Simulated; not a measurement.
## Sn3GeTe4 (R3m) at 2 levels of theory

One geometry, relaxed with PBE; plane waves with PAW potentials, scalar-relativistic. No spin polarisation. Gaps are the least over mesh and band path; pressure is positive in compression.

```
CELL_PARAMETERS angstrom
4.46918 2.58028 3.74867
-4.46918 2.58028 3.74867
0.00000 -5.16057 3.74867
ATOMIC_POSITIONS crystal
Sn 0.50418 0.00473 0.00473
Sn 0.00473 0.50418 0.00473
Sn 0.00473 0.00473 0.50418
Ge 0.48203 0.48203 0.48203
Te 0.03487 0.51703 0.51703
Te 0.51703 0.03487 0.51703
Te 0.51703 0.51703 0.03487
Te 0.01940 0.01940 0.01940
```

| level | cutoff (eV) | k mesh | gap (eV) | pressure (GPa) |
| --- | --- | --- | --- | --- |
| PBE | 420 | 6×6×6 | 0.22 | 0.0 |

What comes out on the same cell with r2SCAN?

```tsv
level	cutoff (eV)	k mesh	gap (eV)	pressure (GPa)
r2SCAN	500	6×6×6	0.33	-0.8
```

Spin-orbit coupling matters for the bands of heavy elements and is left out.

The cell was found from a structure generator's guess, not taken from experiment.

Timing: 3 of the runs behind this (inputs of 8 atoms) needed 4.2 to 16 min of wall time each, on one thread of Intel Xeon at 2.5 GHz (Skylake/Cascade Lake). The hosts were shared, and the program was a development build.
